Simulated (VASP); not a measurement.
CoP: density of states with PBEsol

The system is CoP.

```
Co P
1.0
     3.57757    0.00000    0.00000
     0.00000    3.57757    0.00000
     0.00000    0.00000    4.52078
Co P
2 2
Direct
  0.00000 0.50000 0.23850
  0.50000 0.00000 0.76150
  0.00000 0.00000 0.00000
  0.50000 0.50000 0.00000
```

The cell was built by a generator and needn't be a form met in nature.

```yaml
Program: VASP 6.6.1
Task: density of states
Functional: PBEsol
Potentials_or_basis: VASP PAW PBE potentials, release 64 (Co, P)
Cutoff: 520 eV
k_mesh: 7 × 7 × 6
Occupations: fermi-dirac, width 0.0309 eV
Spin: no spin polarisation
Dipole_correction: no
k_mesh_for_the_DOS: 11 × 11 × 9
Occupations_for_the_DOS: tetrahedron
Further_INCAR_settings: ALGO = Fast; EDIFF = 1e-06; NBANDS = 22
```

The valence electrons inside the program's atomic spheres are Co 8.76; P 2.50.

Levels at points of the mesh, in eV from the Fermi level:
| k point | band 11 | band 12 | band 13 | band 14 | band 15 | band 16 | band 17 | band 18 |
| --- | --- | --- | --- | --- | --- | --- | --- | --- |
| (0.00, 0.00, 0.00) | -1.42 | -1.02 | -0.95 | 0.09 | 0.09 | 1.28 | 3.55 | 4.97 |

States per cell in windows of 0.5 eV (zero at the Fermi level; states under -8 eV left out):
```tsv
from (eV)	total	Co1_d	Co2_d	P3_p	P4_p	Co1_p	Co2_p
-8.0	0.37	0.02	0.02	0.06	0.06	0.01	0.01
-7.5	0.46	0.04	0.04	0.07	0.07	0.02	0.02
-7.0	0.75	0.08	0.08	0.11	0.11	0.03	0.03
-6.5	0.92	0.12	0.12	0.13	0.13	0.03	0.03
-6.0	0.93	0.13	0.13	0.12	0.12	0.02	0.02
-5.5	0.71	0.12	0.12	0.09	0.09	0.02	0.02
-5.0	1.00	0.19	0.19	0.11	0.11	0.02	0.02
-4.5	1.47	0.36	0.36	0.15	0.15	0.02	0.02
-4.0	1.57	0.43	0.43	0.15	0.15	0.02	0.02
-3.5	0.99	0.28	0.28	0.08	0.08	0.02	0.02
-3.0	0.74	0.26	0.26	0.04	0.04	0.01	0.01
-2.5	3.56	1.42	1.42	0.09	0.09	0.03	0.03
-2.0	5.96	2.54	2.54	0.04	0.04	0.03	0.03
-1.5	2.23	0.86	0.86	0.03	0.03	0.04	0.04
-1.0	1.27	0.39	0.39	0.04	0.04	0.05	0.05
-0.5	1.09	0.32	0.32	0.04	0.04	0.05	0.05
0.0	1.11	0.34	0.34	0.05	0.05	0.05	0.05
0.5	1.08	0.32	0.32	0.05	0.05	0.05	0.05
1.0	0.76	0.21	0.21	0.04	0.04	0.04	0.04
1.5	0.94	0.22	0.22	0.06	0.06	0.04	0.04
2.0	0.50	0.10	0.10	0.03	0.03	0.02	0.02
2.5	1.01	0.17	0.17	0.08	0.08	0.05	0.05
3.0	1.19	0.15	0.15	0.09	0.09	0.06	0.06
3.5	1.22	0.12	0.12	0.09	0.09	0.07	0.07
4.0	0.67	0.06	0.06	0.06	0.06	0.04	0.04
4.5	0.87	0.07	0.07	0.08	0.08	0.05	0.05
5.0	0.84	0.07	0.07	0.10	0.10	0.04	0.04
5.5	1.03	0.09	0.09	0.13	0.13	0.04	0.04
6.0	0.76	0.06	0.06	0.10	0.10	0.03	0.03
6.5	0.81	0.06	0.06	0.08	0.08	0.03	0.03
7.0	0.90	0.07	0.07	0.06	0.06	0.04	0.04
7.5	0.91	0.07	0.07	0.05	0.05	0.05	0.05
```

Run time: 89 s on 1 thread of Intel(R) Xeon(R) Platinum 8559C (Emerald Rapids), with other jobs on the host, peak memory 0.24 GiB.

 Spin polarisation is off, so any magnetic state and its effect on volume and gap are missing.
